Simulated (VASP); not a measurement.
# SnTe: relaxation of the cell

SnTe, F-43m (no. 216), 2 atoms in the cell. PBE; PAW potentials Te_GW, Sn_d_GW (PBE set).

What the run is for: choice of potentials; Relaxation passes: 2.

## Input

INCAR.step1:
```
  GGA = PE
  ISMEAR = 0
  SIGMA = 0.03
  LWAVE = False
  LCHARG = False
  NSW = 60
  PREC = Accurate
  LASPH = True
  LREAL = False
  ALGO = Normal
  EDIFF = 1E-7
  NELM = 120
  GGA_COMPAT = False
  IBRION = 2
  ISIF = 3
  EDIFFG = -0.005
  NELMIN = 4
  ENCUT = 500
  EFERMI = MIDGAP
```

INCAR.step3, as INCAR.step1 but for:
```
- NSW = 60
- IBRION = 2
- ISIF = 3
- EDIFFG = -0.005
- NELMIN = 4
+ ISIF = 2
```

KPOINTS:
```
k-points
0
Gamma
  6 6 6
```

POSCAR.step1:
```
SnTe
1.0
    0.0000000000      3.6111460000      3.6111460000
    3.6111460000      0.0000000000      3.6111460000
    3.6111460000      3.6111460000      0.0000000000
Te Sn
1 1
Direct
    0.2500000000      0.2500000000      0.2500000000
    0.0000000000      0.0000000000      0.0000000000
```

Commands (each step's output is kept before the next begins):
```
cat potpaw_PBE.64/Te_GW/POTCAR potpaw_PBE.64/Sn_d_GW/POTCAR > POTCAR
cp INCAR.step1 INCAR
cp POSCAR.step1 POSCAR
mpirun -np 1 vasp_std > vasp.out
cp CONTCAR POSCAR
mpirun -np 1 vasp_std > vasp.out
cp CONTCAR POSCAR
cp INCAR.step3 INCAR
mpirun -np 1 vasp_std > vasp.out
```

## Result

- Volume (A^3): 93.885
- Pressure left (GPa): 0.00
- Ionic steps: 3
- SCF steps in all: 53

Ionic steps (each pass sets up its plane waves anew for its first cell):

| Pass | Step | Energy (eV) | Volume (A^3/atom) | Pressure (GPa) | SCF steps |
|---|---|---|---|---|---|
| 1 | 1 | -7.06803 | 47.0907 | -0.07 | 15 |
| 1 | 2 | -7.06810 | 46.9427 | -0.00 | 8 |
| 2 | 3 | -7.06809 | 46.9427 | 0.00 | 15 |

The volume after each pass is 46.9427, 46.9427 A^3/atom.

VASP 6.6.1 took 113 s on 1 core (AMD EPYC 9R45 (Zen 5)), a shared host.
